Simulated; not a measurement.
**AlGaN2: balancing the decomposition**

Theory: DFT PBE, scalar-relativistic, plane waves, PAW. All cells share a 420 eV cutoff and Γ-centred k meshes spaced at most about 0.3 Å⁻¹ (2π included). No spin polarisation.

Formation energies are uncorrected and refer to the elements' standard structures at the same level (N₂ as a molecule).

All energies are static (0 K, no zero-point motion).

A trial structure of AlGaN2 (reached from: a cell proposed by chemical analogy; relaxed: space group P-4m2 (No. 115), a = 3.168 Å, c = 4.463 Å) has a formation energy of -0.890 eV/atom. At its composition the lowest mixture among the elements and 8 reference phases computed alike (others may be missing) consists of these:

| phase | source | ΔE_f (eV/atom) |
| --- | --- | --- |
| AlN (P6_3mc) | COD | -1.368 |
| GaN (P6_3mc) | Materials Project | -0.443 |

**Question.** Write the balanced decomposition and find its energy per atom, per formula unit and per mole of formula units.

**Answer.** Balancing Al, Ga and N gives AlGaN2 → AlN + GaN. The left side holds 4 atoms, and the products take 2/4 (AlN) and 2/4 (GaN) of them. The mixture therefore lies at 2/4 × (-1.368) + 2/4 × (-0.443) = -0.906 eV/atom. The reaction energy is -0.906 − (-0.890) = -0.016 eV/atom. Times 4 atoms that is -0.064 eV per AlGaN2, and times 96.485 it is -6 kJ per mole of AlGaN2. Decomposition is downhill, so the trial structure is unstable against this mixture. A margin this small is within the errors of the functional.
